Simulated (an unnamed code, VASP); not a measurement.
# Two plane-wave programs on CuO

File INCAR:

```
ALGO     = Normal         # electronic algorithm
DIPOL    = 0.5 0.5 0.500
EDIFF    = 1E-6           # SCF threshold, eV
EDIFFG   = -0.01          # ionic threshold
ENCUT    = 520            # plane-wave cutoff, eV
GGA      = PE             # functional
IBRION   = 2              # ionic algorithm
IDIPOL   = 3            
ISIF     = 2              # what is computed and relaxed
ISMEAR   = 0              # smearing method
IVDW     = 12             # dispersion correction
LASPH    = T              # aspherical terms in the spheres
LCHARG   = F              # write CHGCAR
LDIPOL   = T            
LREAL    = F              # projectors in reciprocal space
LWAVE    = F              # write WAVECAR
NELM     = 100            # most SCF steps
NSW      = 60             # ionic steps
PREC     = Accurate       # precision mode
SIGMA    = 0.1            # smearing width, eV
```

Contents of KPOINTS:

```
k-points
0
Gamma
  12 12 1
```

POSCAR

```
CuO
1.0
    4.1499678378      0.0000000000      0.0000000000
    0.0000000000      4.1499678378      0.0000000000
    0.0000000000      0.0000000000     30.0000000000
Cu O
2 2
Direct
    0.0000000000      0.0000000000      0.5000000000
    0.5000000000      0.5000000000      0.5000000000
    0.0000000000      0.5000000000      0.4999089072
    0.5000000000      0.0000000000      0.5000910928
```

Input for the unnamed code:

```yaml
crystal:
  lattice:
    - [4.1499678378, 0.0, 0.0]
    - [0.0, 4.1499678378, 0.0]
    - [0.0, 0.0, 30.0]
  atoms:
    - { symbol: Cu, position: [0.0, 0.0, 0.5] }
    - { symbol: Cu, position: [0.5, 0.5, 0.5] }
    - { symbol: O, position: [0.0, 0.5, 0.4999089072] }
    - { symbol: O, position: [0.5, 0.0, 0.5000910928] }
  periodic: [true, true, false]
basis:
  ecutwfc: 420
kpoints:
  mp_grid: { grid: [12, 12, 1] }
  band_path:
    path:
      - [0, 0, 0]
      - [0.5, 0, 0]
      - [0.5, 0.5, 0]
      - [0, 0.5, 0]
      - [0, 0, 0]
      - [0.5, 0.5, 0]
    npoints: 8
hamiltonian:
  xc: pbe
  dispersion: d3bj
scf:
  occupations: { method: gaussian, width: 0.1 }
output:
  forces: true
  stress: true
  eigenvalues: true
relax:
  adjacent_minimum: "off"
  f_tol: 0.01
  max_steps: 40
```

Change from the starting cell: biaxial strain +0.070, atoms relaxed.

Alike in both runs: task relaxation of the atoms; functional PBE; dispersion D3(BJ); k mesh 12 × 12 × 1; occupations gaussian, width 0.1 eV; no spin polarisation.

|  | VASP | unnamed code |
| --- | --- | --- |
| version | VASP 6.6.1 | unnamed code |
| potentials or method | VASP PAW PBE potentials, release 64 (Cu, O) | scalar-relativistic, plane waves, PAW |
| plane-wave cutoff (eV) | 520 | 420 |
| valence electrons in the cell | 34 | 50 |

The unnamed code gave:

* gap on the k mesh at the Fermi level, each at its own relaxed structure (eV): none
* work function, face that differs most (eV): 5.71

Q: Which values does VASP return?

A: gap on the k mesh at the Fermi level, each at its own relaxed structure (eV): none; work function, face that differs most (eV): 5.72.

A gap of «none» marks a metal or a gap that the smearing closes. The two sets of potentials don't hold the same shells in valence. The unnamed code warned: «stress_scf_threshold_loose».

Caveats: the relaxation stopped at its first step, so nothing moved; the run has no spin polarisation; semilocal functionals often make such compounds metallic where correlation or magnetic order opens a gap, which also shifts bond lengths.
